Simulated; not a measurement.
Na3MgPCO7 at a changed volume: Quadrupolar parameters

The cell is a COD entry (perhaps calculated rather than measured), relaxed with PBE at fixed cell and then changed (volume scaled by 1.06).

```
CELL_PARAMETERS angstrom
5.25717 0.00000 0.00000
0.00000 6.74623 0.00000
-0.04839 0.00000 8.99962
ATOMIC_POSITIONS crystal
Na 0.74879 0.99430 0.26505
Na 0.25121 0.49430 0.73495
Na 0.25121 0.00570 0.73495
Na 0.74879 0.50570 0.26505
Na 0.76297 0.25000 0.91840
Na 0.23703 0.75000 0.08160
Mg 0.78218 0.75000 0.64656
Mg 0.21782 0.25000 0.35344
P 0.70736 0.25000 0.58515
P 0.29264 0.75000 0.41485
C 0.72995 0.75000 0.93685
C 0.27005 0.25000 0.06315
O 0.95735 0.75000 0.87474
O 0.04265 0.25000 0.12526
O 0.52670 0.75000 0.84924
O 0.47330 0.25000 0.15076
O 0.70627 0.75000 0.08218
O 0.29373 0.25000 0.91782
O 0.77930 0.43832 0.68195
O 0.22070 0.93832 0.31805
O 0.22070 0.56168 0.31805
O 0.77930 0.06168 0.68195
O 0.85033 0.25000 0.43166
O 0.14967 0.75000 0.56834
O 0.59090 0.75000 0.44615
O 0.40910 0.25000 0.55385
```

Atoms are numbered from 1 in the order listed; like atoms form one site, named after its first atom.

Level of theory: DFT, PBE, plane waves and PAW, scalar-relativistic, 420 eV cutoff, Γ-centred 4×3×3 k-points, Fermi–Dirac smearing 0.02 eV.

Conventions: |V_zz| ≥ |V_yy| ≥ |V_xx|, η = (V_xx − V_yy)/V_zz, C_Q = eQV_zz/h. Directions are in the Cartesian axes of the cell vectors above, for the atom listed; none is given where the gradient is under 0.02 or η is above 0.95.

(1) Give the quadrupolar parameters of the distinct sites.

Answers

(1) 

```csv
site,first atom,first shell,V_zz (10²¹ V/m²),η,"direction of V_zz (x, y, z)"
Na1,1,7 O at 2.34–2.84 Å,-0.85,0.40,0.27 0.71 0.65
Na5,5,6 O at 2.37–2.79 Å,1.59,0.75,0.00 1.00 0.00
Mg,7,6 O at 2.06–2.27 Å,0.54,0.05,0.96 0.00 -0.28
P,9,4 O at 1.58–1.59 Å,-0.29,0.65,0.00 1.00 0.00
C,11,3 O at 1.31–1.32 Å,2.42,0.03,0.00 1.00 0.00
O13,13,"1 C at 1.32 Å, 1 Mg at 2.25 Å, 1 Na at 2.37 Å; also 2 Na at 2.64 Å",12.23,0.75,0.89 0.00 -0.45
O15,15,"1 C at 1.32 Å, 1 Mg at 2.27 Å, 2 Na at 2.47 Å; also 1 Na at 2.59 Å",12.41,0.69,0.78 0.00 0.63
O17,17,1 C at 1.31 Å; also 4 Na at 2.34–2.79 Å,12.48,0.88,-0.10 0.00 1.00
O19,19,"1 P at 1.59 Å, 1 Mg at 2.13 Å, angle 135°; also 3 Na at 2.48–2.84 Å",9.55,0.07,0.23 0.82 0.52
O23,23,"1 P at 1.58 Å, 1 Mg at 2.06 Å; also 2 Na at 2.35 Å",9.87,0.09,-0.51 0.00 0.86
O25,25,"1 P at 1.59 Å, 1 Mg at 2.06 Å, angle 129°; also 2 Na at 2.47 Å",9.61,0.23,0.97 0.00 0.23
```

At O19, O23 and O25 V_zz points along the shorter of its two bonds, to P (within 3°) in each case. At C V_zz stands upright on the plane through its three neighbours (within 1°). At O15 V_zz points along its shortest bond, to C (within 3°).

The atoms aren't relaxed in the changed cell (largest force 1.4 eV/Å).

The run behind this (26 atoms in its input) took 54 s of wall time on one thread of Arm Neoverse V1, with a peak memory of 0.81 GiB. The command was `dft run input.yaml --threads 1 --pin off --max-ram 3072MiB --backend cpu --events-out ev --progress --plain --runs-dir out`. The host was shared, so the time is rough. The program was a development build.
